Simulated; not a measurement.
**Trial structures of MoBr₅: starts and ends**

Computed with DFT PBE, scalar-relativistic, plane waves, PAW. All cells share a 420 eV cutoff and Γ-centred k meshes spaced about 0.3 Å⁻¹ or finer (0.25 for metals, 2π included). Collinear spin in cells that started with moments and kept them past the coarse steps, no spin elsewhere.

Each guess was relaxed in cell and atoms at zero pressure, within the symmetry of its start. Temperature and zero-point effects are left out. Coordination counts Br atoms around Mo (those within 1.25 times the shortest such distance or 1.15 times the sum of covalent radii, 1.27 where that leaves under three; a plus sign parts nearer from farther groups).

```
guess                            made from  start group  V start (Å³/atom)  end group  V end (Å³/atom)  coordination at the end  gap on mesh (eV)  largest moment (μB)  E over the lowest end (meV/atom)
    1  a cell proposed by chemical analogy     P6_3/mmc               34.5   P6_3/mmc             44.7                     Mo 5                 0                  0.7                                18
    2  a cell proposed by chemical analogy         I4/m               30.1       I4/m             34.7                     Mo 6                 0                  0.7                               118
    3  a cell proposed by chemical analogy         C2/m               30.1       C2/m             35.6                   Mo 4+2                 0                  0.7                                 0
    4                          random cell       I4/mmm               35.2          ?                ?                        ?                 ?                    ?                                 ?
```

Guess 4 as it starts:

```xyz
6
Lattice="-4.2522 4.2522 2.9223 4.2522 -4.2522 2.9223 4.2522 4.2522 -2.9223" Properties=species:S:1:pos:R:3 pbc="T T T"
Mo    0.0000    0.0000    0.0000
Br    2.4105    2.4105    2.9223
Br    1.8417    1.8417    0.0000
Br   -2.4105    2.4105    2.9223
Br    2.4105   -2.4105    2.9223
Br    0.0000    0.0000    2.9223
```

Question: Predict the end of this guess and its energy over the lowest end.

Answer: It ends in space group I4/mmm (No. 139), with a = 10.783 Å, c = 5.260 Å, 51.0 Å³/atom and no gap, with moments up to 0.7 μB. It lies 130 meV/atom over the lowest end, above guess 2 and so the highest of the set. Counting Br atoms around Mo, this end has Mo 6 and the lowest (guess 3) has Mo 4+2.

```cif
data_structure
_symmetry_space_group_name_H-M 'P 1'
_symmetry_Int_Tables_number 1
_cell_length_a 8.0655
_cell_length_b 8.0655
_cell_length_c 8.0655
_cell_angle_alpha 96.104
_cell_angle_beta 96.104
_cell_angle_gamma 141.937
_cell_volume 305.80
loop_
_atom_site_label
_atom_site_type_symbol
_atom_site_fract_x
_atom_site_fract_y
_atom_site_fract_z
_atom_site_occupancy
Mo1 Mo 0.00000 0.00000 0.00000 1
Br1 Br 0.83848 0.83848 0.67695 1
Br2 Br 0.16152 0.16152 0.32305 1
Br3 Br 0.83848 0.16152 0.00000 1
Br4 Br 0.16152 0.83848 0.00000 1
Br5 Br 0.50000 0.50000 0.00000 1
```

Formation energies are uncorrected and refer to the elements' standard structures at the same level. The references include crystalline Br.

Question: Is the lowest end bound against the elements?

Answer: Yes: its formation energy is −0.49 eV/atom. Whether it is stable depends on the other phases of the system, which aren't compared here.

The k mesh leaves some 4 meV/atom of noise in the energy of each metallic cell. Weakly bound directions are ill-defined at this level, which has no dispersion term (C2/m, P6_3/mmc, I4/m, I4/mmm), and this can change margins and order among such cells. The reference form of Br is held partly by dispersion forces, which this level lacks. Another magnetic order may lie lower. Cells relaxed within their symmetry can be saddle points. A lower structure may well exist outside this small set. Some types were kept out of the candidates beforehand, so the set may lack a known form.

Cost: 8 of the runs behind this (PBE cell relaxation; inputs of 6 to 12 atoms) took 14 s to 4.4 min of wall time each (median 98 s), on 1 to 4 threads of Intel Xeon 6975P-C (Granite Rapids). Launch command of the longest: `dft run input.yaml --threads 1 --pin off --max-ram 2560MiB --backend cpu --events-out ev --progress --plain --runs-dir out`. The hosts were shared, and the program was a development build.
